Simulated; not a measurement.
# rocksalt-structured PaC: a workflow

Computed with an electronic-structure code (plane waves, PAW, 420 eV cutoff): PBE, scalar-relativistic, collinear spin, Γ-centred 12×12×12 mesh, 0.05 eV Gaussian smearing. The datasets are the program's generated set soft_2.

The cell came from substitution into a structure type; whether the compound takes it is for experiment to say.

Starting cell:

```xyz
2
Lattice="0.0000 2.7144 2.7144 2.7144 0.0000 2.7144 2.7144 2.7144 0.0000" Properties=species:S:1:pos:R:3 pbc="T T T"
Pa    2.7144    2.7144    2.7144
C     0.0000    0.0000    0.0000
```

Starting moments (μB, in the order of the atoms): 1.0, 0.0.

The first steps of the search for zero pressure:

```tsv
run	level	k-mesh	kind	V (Å³/atom)	P (GPa)	gap on the mesh (eV)	largest moment (μB)
1	PBE	6×6×6	fixed cell	20.00	-24.6	metal	0.02
```

(1) At which volume does PBE reach zero pressure?

Answer:

(1) 16.36 Å³/atom, about 18.2 % under the start.

The steps that followed:

```tsv
run	level	k-mesh	kind	V (Å³/atom)	P (GPa)	E − E(final) (meV/atom)	gap on the mesh (eV)	largest moment (μB)
2	PBE	6×6×6	fixed cell	19.00	-20.4	–	metal	0.00
3	PBE	6×6×6	fixed cell	18.05	-14.4	–	metal	0.00
4	PBE	6×6×6	fixed cell	17.15	-6.9	–	metal	0.00
5	PBE	6×6×6	fixed cell	16.50	-1.3	–	metal	0.00
6	PBE	6×6×6	fixed cell	16.37	0.3	–	metal	0.00
7	PBE	12×12×12	fixed cell	16.37	-0.1	0.0	metal	0.00
8	PBE	12×12×12	fixed cell	16.30	0.6	0.0	metal	0.00
9	PBE	12×12×12	fixed cell	16.36	0.0	0.0	metal	0.00
```

The final structure (symmetry read at 0.01 Å). Symmetry: Fm-3m, No. 225, cubic system. The conventional cell has a = 5.077 Å, b = 5.077 Å, c = 5.077 Å, α = 90.00°, β = 90.00°, γ = 90.00°. Pa (site symmetry m-3m) is surrounded by 6 C at 2.54 Å. Around C (site symmetry m-3m) lie 6 Pa at 2.54 Å. (Shells end 15 % past the nearest neighbour.)

None of 4 magnetic starts ended more than 0.5 meV/atom under the solution without spin polarisation. At the final geometry the gap, band path included, is zero (metallic) and no site carries a moment. The equation of state gives B0 = 172 GPa. Against the elements' standard states, run alike and uncorrected, the formation energy is -0.47 eV/atom. 

**Reading the result.**

With 17 valence electrons in the calculation's cell and no magnetic order, the bands, two electrons each, can't all be full or empty: band theory demands a metal. (Only strong correlation, outside this picture, could make a Mott insulator of it.)

No spin–orbit coupling, a notable omission for heavy elements.

Timing: 21 of the runs behind this (inputs of 2 to 4 atoms) needed 0.79 to 16 s of wall time each (median 3.2 s), on 2 threads of Intel Xeon Platinum 8488C (Sapphire Rapids). Launch command: `dft run input.yaml --threads 2 --pin off --max-ram 3072MiB --backend cpu --events-out ev --progress --plain --runs-dir out`. The hosts were shared, and the program was a development build.
